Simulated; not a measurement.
Computed with DFT PBE, scalar-relativistic, plane waves, PAW. All cells share a 420 eV cutoff and Γ-centred k meshes spaced at most about 0.3 Å⁻¹ (about 0.25 or finer for metals, 2π included). No spin polarisation.

These are static total energies at zero pressure.

Two forms of Yb2Sn3 were relaxed alike.

A. Space group P-3m1 (No. 164), trigonal, a = 5.177 Å, c = 6.434 Å. Around Yb lie 8 Sn at 3.10–3.33 Å and 3 Yb at 3.61 Å; around Sn on a site of symmetry -3m lie 6 Yb at 3.16 Å and 6 Sn at 3.78 Å; Sn on a site of symmetry 3m is surrounded by 5 Yb at 3.10–3.33 Å, 3 Sn at 3.49 Å and 3 Sn at 3.78 Å.

B. Space group P6/mmm (No. 191), hexagonal, a = 6.481 Å, c = 8.003 Å. Yb on a site of symmetry 6/mmm is surrounded by 12 Sn at 3.56 Å and 2 Yb at 4.00 Å; around Yb on a site of symmetry -6m2 lie 6 Sn at 3.14 Å and 6 Yb at 3.74 Å; Yb on a second site of symmetry 6/mmm is surrounded by 6 Yb at 3.74 Å, 2 Yb at 4.00 Å and 12 Sn at 4.11 Å; Sn is surrounded by 1 Sn at 2.95 Å, 2 Yb at 3.14 Å, 4 Sn at 3.24 Å, 2 Yb at 3.56 Å and 2 Yb at 4.11 Å.

Question: Which is lower in energy, and by how much?

Answer: A is lower, by 27 meV/atom. A has space group P-3m1 (No. 164), 29.9 Å³/atom and no gap on its mesh; B has space group P6/mmm (No. 191), 29.1 Å³/atom and no gap. Counting all near atoms (those within 1.25 times the shortest distance at each site; a plus sign parts nearer from farther groups; a slash parts the counts of unlike sites), A has Yb 11, Sn 11/6+6 and B has Yb 6+6/12+2/20, Sn 9. Both come from invented guesses. The lowest form computed isn't among them: it has space group P-1 (No. 2), 29.4 Å³/atom and lies 81 meV/atom below the best shown.

For metals, differences of a few meV/atom aren't resolved. The 4f shell of Yb is treated without a Hubbard U. Cells relaxed within their symmetry can be saddle points. Some candidate types were left out of the draw beforehand, so a known form may be missing.
